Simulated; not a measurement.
Runs of the program on TaP. The structure is cubic, space group F-43m (No. 216). The conventional cell has a = 5.573 Å, b = 5.573 Å, c = 5.573 Å, α = 90.00°, β = 90.00°, γ = 90.00°. Around Ta (site symmetry -43m) lie 4 P at 2.41 Å. P (site symmetry -43m) is surrounded by 4 Ta at 2.41 Å. The cell was built by a generator and needn't be a form met in nature.

```tsv
task	level	potentials or basis	k mesh	cutoff (eV)	smearing	basis error allowed	mesh quality	gap on the mesh (eV)	pressure (GPa)
phonons	PBE	all-electron LAPW, scalar-relativistic	8 × 8 × 8	292	fermi-dirac 0.05 eV	0.002 eV/atom	not flagged	none	-
single point	PBE	all-electron LAPW, scalar-relativistic	5 × 5 × 5	267	fermi-dirac 0.04 eV	0.002 eV/atom	coarse	none	(a)
phonons	PBEsol	all-electron PAW datasets made for the crystal	8 × 8 × 8	400	fermi-dirac 0.05 eV	-	not flagged	none	-
elastic constants	PBE	all-electron LAPW, scalar-relativistic	6 × 6 × 6	292	fermi-dirac 0.05 eV	0.002 eV/atom	coarse	none	0.0
```

Alike in all rows: no spin polarisation; cell as given.

Q: Fill in the values left out.

A: (a) 0.2.

Caveats: some runs use coarse meshes; a metal's response needs a denser mesh (some runs); the k mesh is thin for a metal, which can move the energy by tens of meV per atom (some runs); the elastic tensor has a negative eigenvalue, so either the cell is unstable as it stands or the mesh is too thin (some runs).

A k mesh can miss the band edges, and the runs leave out spin-orbit coupling on Ta.

A gap of «none» marks a metal or a gap under the smearing width.

The runs don't all hold the same shells in valence.

Wall time of the runs: PBE single point (2 atoms), 5.3 s; PBEsol phonon run, 52 s; PBE phonon run, 91 s; PBE elastic-constant run (2 atoms), 2.5 min. They ran on one thread of Arm Neoverse V2. Launch command: `dft run input.yaml --threads 1 --pin off --max-ram 3072MiB --backend cpu --events-out ev --progress --plain --runs-dir out`. Each time covers all that its run computed. The hosts were shared with other jobs. The program was a development build.
